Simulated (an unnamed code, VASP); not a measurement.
**TePt: VASP beside the unnamed code**

The input INCAR:

```
  PREC = Accurate
  ENCUT = 520
  EDIFF = 1E-7
  ISMEAR = -1
  SIGMA = 0.05
  LREAL = False
  LASPH = True
  NELM = 60
  ALGO = Normal
  ISIF = 2
  LWAVE = False
  LCHARG = False
  GGA = PE
  NBANDS = 15
```

File KPOINTS:

```
regular mesh
0
Gamma
  8 8 7
```

Contents of POSCAR:

```
TePt
1.0
    3.9810678441      0.0000000000      0.0000000000
   -1.9905339271      3.4477058923      0.0000000000
    0.0000000000      0.0000000000      3.8853249786
Pt Te
1 1
Direct
    0.0000000000      0.0000000000      0.0000000000
    0.6666666667      0.3333333333      0.5000000000
```

The input input.yaml:

```yaml
crystal:
  lattice:
    - [3.9810678441, 0.0, 0.0]
    - [-1.9905339271, 3.4477058923, 0.0]
    - [0.0, 0.0, 3.8853249786]
  atoms:
    - { symbol: Pt, position: [0.0, 0.0, 0.0] }
    - { symbol: Te, position: [0.6666666667, 0.3333333333, 0.5] }
hamiltonian:
  xc: pbe
  pseudopotentials: { kind: paw }
kpoints:
  mp_grid: { grid: [8, 8, 7] }
scf:
  occupations: { method: fermi_dirac, width: 0.05 }
output:
  forces: true
  stress: true
  eigenvalues: true
```

Change from the starting cell: volume scaled by 1.02.

Alike in both runs: task single point; functional PBE; k mesh 8 × 8 × 7; occupations fermi-dirac, width 0.05 eV; no spin polarisation.

|  | VASP | unnamed code |
| --- | --- | --- |
| version | VASP 6.6.1 | unnamed code |
| potentials or method | VASP PAW PBE potentials, release 64 (Pt, Te) | unnamed-code PAW |
| plane-wave cutoff (eV) | 520 | 420 |
| valence electrons in the cell | 16 | 34 |

VASP gave:

* gap on the k mesh at the Fermi level (eV): none
* pressure (GPa): -12.5
* largest component of the traceless stress (GPa): 3.52

Problem. Estimate the unnamed code's values.

Solution. gap on the k mesh at the Fermi level (eV): none; pressure (GPa): -12.4; largest component of the traceless stress (GPa): 3.49.

A gap of «none» marks a metal or a gap that the smearing closes. The two sets of potentials don't hold the same shells in valence.

The runs have no spin-orbit coupling, so splittings on Pt, Te are missing.

Run times:

|  | VASP | unnamed code |
| --- | --- | --- |
| wall time | not given | 2.2 s |
| run on | 1 core | 1 thread |
| processor | Intel Xeon Platinum 8259CL (Skylake/Cascade Lake) | Intel Xeon at 2.3 GHz |
| launch command | `mpirun -np 1 vasp_std > vasp.out` | `dft run input.yaml --threads 1 --pin off --max-ram 3584MiB --backend cpu --events-out ev --progress --plain --runs-dir out` |

Each time is that of a single run on a shared host, so it is rough. A time includes anything else that the run computed. The unnamed code was a development build. These times show the scale of the cost.
